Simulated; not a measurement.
Method: DFT PBE, scalar-relativistic, plane waves, PAW. Settings: cutoff 420 eV, Γ-centred meshes spaced at most about 0.3 Å⁻¹, and about 0.25 Å⁻¹ or finer for metals (2π included), Gaussian smearing. No spin polarisation.

These are static total energies at zero pressure.

Question: Order these relaxed structures of NiH₃ by energy, lowest first, with the energy over the lowest of them.
1. Space group P-3m1 (No. 164), trigonal, a = 2.709 Å, c = 3.401 Å. Ni is surrounded by 8 H at 1.70 Å; around H on a site of symmetry 3m lie 3 Ni at 1.70 Å, 3 H at 1.87 Å and 3 H at 2.06 Å; H on a site of symmetry -3m is surrounded by 2 Ni at 1.70 Å and 6 H at 1.87 Å.
2. Space group Pm-3m (No. 221), cubic, a = 3.121 Å. Ni is surrounded by 6 H at 1.56 Å; H is surrounded by 2 Ni at 1.56 Å.
3. Space group P-31m (No. 162), trigonal, a = 4.282 Å, c = 3.928 Å. Ni has 6 H at 1.60 Å; H is surrounded by 2 Ni at 1.60 Å.
4. Space group Pm-3m (No. 221), cubic, a = 2.665 Å. Ni has 12 H at 1.88 Å; around H lie 4 Ni at 1.88 Å and 8 H at 1.88 Å.

Answer: 1 (0 meV/atom), 3 (40 meV/atom), 2 (84 meV/atom), 4 (173 meV/atom). Forms: cell 1 P-3m1; cell 3 P-31m; cell 2 ReO3 type, Pm-3m; cell 4 Cu3Au (L1_2) type, Pm-3m. Counting H atoms around Ni (those within 1.25 times the shortest such distance or 1.15 times the sum of covalent radii): cell 1 has Ni 8; cell 3 has Ni 6; cell 2 has Ni 6; cell 4 has Ni 12. All come from invented guesses. Even the lowest of the cells shown lies +0.17 eV/atom against the elements.

No dispersion correction is applied, so the spacing and binding between layers, chains or molecules are poorly described (P-31m), and this can change margins and order among such cells. With hydrogen, zero-point motion can shift such differences by 10 meV/atom or more. A magnetic state wasn't ruled out in cells without spin, among them P-3m1, P-31m, Pm-3m at 7.6 Å³/atom, Pm-3m at 4.7 Å³/atom. Cells relaxed within their symmetry can be saddle points. Some types were kept out of the candidates beforehand, so the set may lack a known form.
